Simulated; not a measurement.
Write the native input for the program that does the following.

```yaml
Task: band structure
Functional: r2SCAN
Potentials_or_basis: built-in PAW
Cutoff: "500 eV (not typed: the program's choice for these potentials)"
k_mesh: 11 × 11 × 11
Occupations: fermi-dirac, width 0.05 eV
Spin: collinear spin, ferromagnetic start
Starting_moments: "[3.0, 0.0] μB"
Hubbard_terms: Cr d U = 5 eV
Path: "[[\"G\", \"X\", \"W\", \"K\", \"G\", \"L\", \"U\", \"W\", \"L\", \"K\"], [\"U\", \"X\"]]"
Points_for_each_segment_of_the_path: 14
Hubbard_projectors: ortho-atomic (the default)
Double_counting: fll (the default)
```

CrB:

```xyz
2
Lattice="0.0000 2.0797 2.0797 2.0797 0.0000 2.0797 2.0797 2.0797 0.0000" Properties=species:S:1:pos:R:3 pbc="T T T"
Cr    2.0797    2.0797    2.0797
B     0.0000    0.0000    0.0000
```

The cell was built by a generator and needn't be a form met in nature.

One way to write it, as run:

input.yaml

```yaml
crystal:
  lattice:
    - [0.0, 2.07968, 2.07968]
    - [2.07968, 0.0, 2.07968]
    - [2.07968, 2.07968, 0.0]
  atoms:
    - { symbol: Cr, position: [0.5, 0.5, 0.5], spin: 3.0 }
    - { symbol: B, position: [0.0, 0.0, 0.0] }
hamiltonian:
  xc: r2scan
  pseudopotentials: { kind: paw }
  hubbard: { sites: [{ species: Cr, l: d, u_eff: 5.0 }] }
magnetization:
  spin_polarized: true
kpoints:
  mp_grid: { grid: [11, 11, 11] }
  band_path:
    path:
      - [[0.0, 0.0, 0.0], [0.5, 0.0, 0.5], [0.5, 0.25, 0.75], [0.375, 0.375, 0.75], [0.0, 0.0, 0.0], [0.5, 0.5, 0.5], [0.625, 0.25, 0.625], [0.5, 0.25, 0.75], [0.5, 0.5, 0.5], [0.375, 0.375, 0.75]]
      - [[0.625, 0.25, 0.625], [0.5, 0.0, 0.5]]
    npoints: 14
scf:
  occupations: { method: fermi_dirac, width: 0.05 }
  n_extra_bands: 6
output:
  forces: true
  stress: true
  eigenvalues: true
  fatbands: false
```

Potentials or basis: built-in PAW.

Launch:

```bash
$ dft run input.yaml --threads 2 --pin off --max-ram 5632MiB --backend cpu --events-out ev --progress --plain --runs-dir out
```

Results of the run:

* Pressure: 39.5 GPa
* Band gap on the k mesh: none (metal or under the smearing width)
* Net moment: 2.22 μB per cell
* Absolute moment: 3.21 μB per cell
* Site moments: Cr +2.37; B -0.42 μB

Caveat: the magnetic or orbital state may not be the lowest; the pressure on the cell as given is tens of GPa; a cell with one magnetic atom can't hold antiferromagnetic order, which such compounds often take; the PAW data sets come from PBE, with cores solved anew for the run's functional, which leaves a small shift of forces and pressure; the U is typed as a test and isn't derived for this compound.

Run time: 20 s on 2 threads of Arm Neoverse V1, on a shared host, peak memory 0.52 GiB.
